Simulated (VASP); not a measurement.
Set up this calculation in VASP 6.6.1, as the native input.

* Task: single point
* Functional: PBE
* Dispersion: D3(BJ)
* Potentials or basis: VASP PAW PBE potentials, release 64 (Zr_sv, N)
* Cutoff: 520 eV
* k mesh: 12 × 12 × 1
* Occupations: gaussian, width 0.1 eV
* Spin: no spin polarisation
* Dipole correction: yes
* Further INCAR settings: ALGO = Fast; EDIFF = 1e-06; NBANDS = 38

The structure of Zr2N lies in POSCAR:

```
Zr2N
1.0
    3.2174033418      0.0000000000      0.0000000000
   -1.6087016709      2.7863530283      0.0000000000
    0.0000000000      0.0000000000     22.4910054321
Zr N
4 2
Direct
    0.3333333333      0.6666666667      0.3110355710
    0.6666666667      0.3333333333      0.2000799837
    1.0000000000      1.0000000000      0.6087324763
    0.6666666667      1.3333333333      0.4977768891
    0.0000000000      0.0000000000      0.2555577773
    1.3333333333      1.6666666667      0.5532546827
```

The cell was built by a generator and needn't be a form met in nature.

One way to write it, as run:

INCAR

```
SYSTEM = Zr2N
PREC = Accurate
ENCUT = 520
EDIFF = 1E-6
ISMEAR = 0
SIGMA = 0.1
LREAL = .False.
LASPH = .True.
NELM = 100
ALGO = Fast
ISIF = 2
LWAVE = .False.
LCHARG = .False.
LDIPOL = .True.
IDIPOL = 3
DIPOL = 0.5 0.5 0.404
GGA = PE
IVDW = 12
NBANDS = 38
```

KPOINTS

```
Automatic mesh
0
Gamma
  12 12 1
  0 0 0
```

Potentials or basis: VASP PAW PBE potentials, release 64 (Zr_sv, N).

Launch:

```console
$ cat potpaw_PBE.64/Zr_sv/POTCAR potpaw_PBE.64/N/POTCAR > POTCAR
$ mpirun -np 1 vasp_std > vasp.out
```

Results of the run:

The largest force is 1.092 eV/Å. The band gap on the k mesh is none (metal or under the smearing width). The dispersion energy per atom is -0.313 eV.

Run time: 5.7 min on 1 thread of Intel(R) Xeon(R) Platinum 8488C (Sapphire Rapids) (shared host), peak memory 0.36 GiB.
